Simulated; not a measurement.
Trial structure of B, not yet relaxed:

Space group P6_222 (No. 180). a = 2.689 Å, b = 2.689 Å, c = 3.022 Å, α = 90.00°, β = 90.00°, γ = 120.00°
```
atom  site  symmetry       x       y       z
   B    3c       222  0.0000  0.5000  0.6667
```

Computed with DFT PBE, scalar-relativistic, plane waves, PAW. Cutoff 420 eV; k points 6×6×6 on the computed 3-atom cell (Γ-centred); Gaussian smearing, width 0.10 eV; no spin polarisation.

Energies count from the standard state of B at the same level.

Q: How far from equilibrium is it?

A: The pressure is 53.0 GPa (the mean over three directions, positive in compression), the largest force is 0.00 eV/Å (symmetry fixes the atoms), and the energy is +1.36 eV/atom against the standard state. The shortest distance is 1.68 Å.

Q: How much does it gain on relaxing, and where does it end?

A: Relaxing gains about 0.31 eV/atom (the start's value is from the coarse mesh, so the gain is rough) in 17 ionic steps and ends at +1.05 eV/atom on the finer mesh. The symmetry stays P6_222 (No. 180). The volume per atom grows by 12.0 %, from 6.3 to 7.1 Å³. The shortest distance goes from 1.68 Å (B–B) to 1.80 Å (B–B). The ratio c/a of the conventional cell changes by a factor of 1.36. Conventional cell: a = 2.522 Å, c = 3.848 Å. Around B lie 4 B at 1.80 Å.

The last run used a 24×24×12 mesh (in the run's order of axes) for its 3-atom cell and Gaussian smearing of 0.10 eV. The relaxation can't lower the symmetry of the start. A later test with randomly moved atoms led to a structure 500 meV/atom lower, so this end is a saddle point or a shallow minimum.

Wall time of the runs with 3 atoms in the input, where recorded: PBE single point, 0.42 s; PBE cell relaxation (2 runs), 6 to 22 s each. They ran on one thread of Intel Xeon Platinum 8488C (Sapphire Rapids). Launch command: `dft run input.yaml --threads 1 --pin off --max-ram 2560MiB --backend cpu --events-out ev --progress --plain --runs-dir out`. This isn't a like-for-like benchmark. The hosts were shared with other jobs. The program was a development build.
